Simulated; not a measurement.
# VP2 (CdI2 type): a single-point run

Wanted: a converged single-point run for VP2 (CdI2 type), and a check of what comes out. The structure is shown as the input types it.

Computed with an electronic-structure code (DFT PBE, scalar-relativistic, plane waves, PAW, unless a step's input says otherwise).

1 further run of the same task is left out (set aside as unsound or not needed). Runs told in other sessions of the task aren't counted.

## (1) The starting structure

It takes space group P-3m1 (No. 164, trigonal). Conventional cell: a = 3.002 Å, b = 3.002 Å, c = 5.215 Å, α = 90.00°, β = 90.00°, γ = 120.00°. V (site symmetry -3m) has 6 P at 2.40 Å in its first shell of neighbours. P (site symmetry 3m) is surrounded by 3 V at 2.40 Å and 3 P at 2.58 Å.

Coordinates:

```
CELL_PARAMETERS angstrom
3.00201 0.00000 0.00000
-1.50100 2.59981 0.00000
0.00000 0.00000 5.21460
ATOMIC_POSITIONS crystal
V 0.00000 0.00000 0.00000
P 0.33333 0.66667 0.31736
P 0.66667 0.33333 0.68264
```

## (2) The calculation

input.yaml reads:

```yaml
crystal:
  lattice:
    - [3.002005007833, 0.0, 0.0]
    - [-1.501002503916, 2.599812599071, 0.0]
    - [0.0, 0.0, 5.2146020184]
  atoms:
    - { symbol: V, position: [0.0, 0.0, 0.0], spin: 1.0 }
    - { symbol: P, position: [0.3333333333333, 0.6666666666667, 0.3173646707] }
    - { symbol: P, position: [0.6666666666667, 0.3333333333333, 0.6826353293] }
basis:
  ecutwfc: "80 eV"
  ecutrho_ratio: 4
kpoints:
  mp_grid: { grid: [12, 12, 8] }
hamiltonian:
  xc: pbe
scf:
  occupations: { method: gaussian, width: 0.05 }
  max_iter: 60
output:
  forces: true
  stress: true
magnetization:
  spin_polarized: true
```

On the command line:

```console
$ dft run input.yaml --threads 2 --pin off --max-ram 2662MiB --backend cpu --events-out ev --progress --plain --runs-dir out
```

What happens when this is run?

The run converged and reported no error, with warnings (cutoff below recommended, seeded moment not kept). It gives a pressure of 18 GPa and a largest force of 3.2 eV/Å, which is large; a structure far from rest gives such values too, whatever the setting.

Look at the input: basis.ecutwfc is 80 eV. The basis cutoff is far too low: the plane waves can't represent the orbitals near the cores. The potentials' recommended cutoff is 420 eV.

To check: set basis.ecutwfc to 420.

Time and hardware: of two timed runs behind this (inputs of 3 atoms), the shorter needed 2.7 s of wall time and the longer 31 s, on 2 threads of Arm Neoverse V1. The hosts were shared with other jobs. The program was a development build.
